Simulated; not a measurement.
Method: DFT PBE, scalar-relativistic, plane waves, PAW. Settings: cutoff 420 eV, Γ-centred meshes spaced at most about 0.3 Å⁻¹, and about 0.25 Å⁻¹ or finer for metals (2π included), Gaussian smearing. No spin polarisation.

All energies are static (0 K, no zero-point motion).

**Question.** Order these relaxed structures of Zr4Ge3Ir by energy, lowest first, with the energy over the lowest of them.
A.

```xyz
16
Lattice="-5.2057 5.2057 2.7185 5.2057 -5.2057 2.7185 5.2057 5.2057 -2.7185" Properties=species:S:1:pos:R:3 pbc="T T T"
Zr    4.3738    2.9110    0.0000
Zr    2.9110    4.3738    2.7185
Zr    2.2947    0.8319    0.0000
Zr    0.8319    2.2947    2.7185
Zr    4.3738   -2.9110    2.7185
Zr    2.9110    6.0375    0.0000
Zr    0.8319    8.1167    0.0000
Zr    2.2947   -0.8319    2.7185
Ge    0.0000    0.0000    1.3592
Ge    0.0000    0.0000    4.0777
Ge    6.7917    1.5860    0.0000
Ge   -1.5860    3.6197    2.7185
Ge    1.5860    3.6197    0.0000
Ge    3.6197    1.5860    2.7185
Ir    0.0000    5.2057    1.3592
Ir    5.2057    0.0000    1.3592
```

B.

```xyz
16
Lattice="-3.3029 3.3029 6.8314 3.3029 -3.3029 6.8314 3.3029 3.3029 -6.8314" Properties=species:S:1:pos:R:3 pbc="T T T"
Zr    1.0621    4.3650   -2.1032
Zr    2.2409    1.0621   -2.1032
Zr    2.2409    1.0621    2.1032
Zr    1.0621    4.3650    2.1032
Zr    1.0621    2.2409    4.7282
Zr    1.0621    2.2409    8.9346
Zr    2.2409   -1.0621    8.9346
Zr    2.2409   -1.0621    4.7282
Ge   -0.9369    2.3660    6.8314
Ge    4.2399    0.9369    0.0000
Ge    0.9369    2.3660    0.0000
Ge    2.3660    0.9369    6.8314
Ge    0.0000    0.0000   10.2471
Ge    0.0000    0.0000    3.4157
Ir    0.0000    0.0000    0.0000
Ir    0.0000    0.0000    6.8314
```

**Answer.** B (0 meV/atom), A (85 meV/atom). Forms: B I4/mcm; A I4/mcm. Counting Ge atoms around Ir and Zr (those within 1.25 times the shortest such distance or 1.15 times the sum of covalent radii, 1.27 where that leaves under three): B has Zr 5, Ir 4; A has Zr 6, Ir 4. Both come from invented guesses.

Spin–orbit coupling, which can matter for Ir, is left out. Cells relaxed within their symmetry can be saddle points. Some types were kept out of the candidates beforehand, so the set may lack a known form.
